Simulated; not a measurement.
All numbers below come from DFT PBE, scalar-relativistic, plane waves, PAW. All cells share a 420 eV cutoff and Γ-centred k meshes spaced about 0.3 Å⁻¹ or finer (0.25 for metals, 2π included). No spin polarisation.

Relaxed structures of ZrTa2N4, with energies over the first row. Coordination counts N atoms around Ta and Zr (those within 1.25 times the shortest such distance or 1.15 times the sum of covalent radii, 1.27 where that leaves under three; a plus sign parts nearer from farther groups).

```csv
#,form,sites,V (Å³/atom),coordination,ΔE (meV/atom)
1,Pm,"Zr 1b; Ta 1a, 1b; N 1a, 1b, 1a, 1b",12.5,"Zr 6, Ta 6",0
2,Pmma,"Zr 2a; Ta 2f, 2e; N 4i, 4j",12.3,"Zr 6, Ta 6",25
3,"spinel type, Fd-3m",Zr 8a; Ta 16d; N 32e,12.6,"Zr 4, Ta 6",41
4,C2/m,"Zr 2a; Ta 4i; N 4i, 4i",12.5,"Zr 6, Ta 3+3",46
```

A further structure, relaxed alike:

```
Zr Ta N
1.0
     5.27998    0.00000    0.00000
     0.00000    3.12599    0.00000
    -1.66712    0.00000    5.22732
Zr Ta N
1 2 4
Direct
  0.00000 0.00000 0.00000
  0.50000 0.00000 0.50000
  0.00000 0.50000 0.50000
  0.23030 0.00000 0.71793
  0.74398 0.50000 0.73901
  0.76970 0.00000 0.28207
  0.25602 0.50000 0.26099
```

Q: Place it among the others.

A: It is the lowest, 28 meV/atom below row 1, with space group P2/m (No. 10) and 12.3 Å³/atom. Counting N atoms around Ta and Zr, this cell and row 1 both have Zr 6, Ta 6. Zr is surrounded by 6 N at 2.24–2.27 Å, 2 Zr at 3.13 Å and 6 Ta at 3.16–3.18 Å; Ta on its first site has 6 N at 2.12–2.19 Å, 6 Ta at 3.07–3.13 Å and 2 Zr at 3.18 Å; Ta on its second site has 6 N at 2.11–2.15 Å, 6 Ta at 3.07–3.13 Å and 4 Zr at 3.16 Å; N on its first site has 3 Ta at 2.11–2.12 Å and 1 Zr at 2.24 Å; 1 more site not described.

The k mesh leaves some 4 meV/atom of noise in the energy of each metallic cell. Spin–orbit coupling, which can matter for Ta, is left out. Trial moments fell under 0.15 μB along the way in P2/m, Pm, Pmma, Fd-3m and C2/m; another start might hold them. With atoms moved at random, row 1, row 2 and the further cell came back. Row 3 and row 4 had no clear such test and can be saddle points. Some candidate types were left out of the draw beforehand, so a known form may be missing.

Wall time of the runs, where recorded: PBE single point (10 runs, 7 to 14 atoms), 11 to 34 s each on one thread; PBE cell relaxation (5 runs, 7 to 14 atoms), 24 s to 4 min each on one thread; PBE phonon run, 3.2 min on 3 threads. They ran on AMD EPYC 9R45 (Zen 5). Launch command of the longest: `dft run input.yaml --threads 1 --pin off --max-ram 2560MiB --backend cpu --events-out ev --progress --plain --runs-dir out`. The times give a sense of scale, and aren't a controlled comparison. The hosts were shared with other jobs. The program was a development build.
